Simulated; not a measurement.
The calculation used an electronic-structure code, DFT PBE, scalar-relativistic, plane waves, PAW. Settings: cutoff 420 eV, Γ-centred meshes spaced at most about 0.3 Å⁻¹, and about 0.25 Å⁻¹ or finer for metals (2π included), Gaussian smearing. No spin polarisation.

Temperature and zero-point effects are left out.

Compare these two cells of Sc2GaBiO2, each relaxed at this level.

A. Space group P-3m1 (No. 164), trigonal, a = 3.436 Å, c = 11.688 Å. Sc has 3 O at 2.02 Å, 3 Bi at 3.29 Å, 6 Sc at 3.44 Å and 3 Ga at 3.79 Å; around Ga lie 6 Ga at 3.44 Å, 6 O at 3.45 Å and 6 Sc at 3.79 Å; around Bi lie 6 Sc at 3.29 Å, 6 Bi at 3.44 Å and 6 O at 3.61 Å; O has 3 Sc at 2.02 Å, 6 O at 3.44 Å, 3 Ga at 3.45 Å and 3 Bi at 3.61 Å.

B. Space group P4/mmm (No. 123), tetragonal, a = 4.236 Å, c = 6.248 Å. Sc on its first site has 4 O at 2.12 Å, 4 Sc at 3.00 Å and 2 Ga at 3.12 Å; around Sc on its second site lie 4 O at 2.12 Å, 4 Sc at 3.00 Å and 2 Bi at 3.12 Å; Ga has 4 Bi at 3.00 Å and 2 Sc at 3.12 Å; Bi is surrounded by 4 Ga at 3.00 Å and 2 Sc at 3.12 Å; around O lie 4 Sc at 2.12 Å.

Task: Which form is favoured at zero pressure, and by what margin per atom?

Result: B is lower, by 69 meV/atom. A has space group P-3m1 (No. 164), 19.9 Å³/atom and no gap on its mesh; B has space group P4/mmm (No. 123), 18.7 Å³/atom and no gap. Counting O atoms around Bi, Ga and Sc (those within 1.25 times the shortest such distance or 1.15 times the sum of covalent radii; the shortest distance is added where it is long for a bond), A has Sc 3, Ga 6 from 3.5 Å, Bi 6 from 3.6 Å and B has Sc 4, Ga 8 from 3.8 Å, Bi 8 from 3.8 Å. Both come from invented guesses. The lowest form computed isn't among them: it has space group P4mm (No. 99), 17.4 Å³/atom and lies 158 meV/atom below the best shown.

No dispersion correction is applied, so the spacing and binding between layers, chains or molecules are poorly described (P-3m1), and this can change margins and order among such cells. Spin–orbit coupling, which can matter for Bi, is left out. Cells relaxed within their symmetry can be saddle points. Some structure types and database cells were kept out of the candidates from the start, so a known form may be missing.
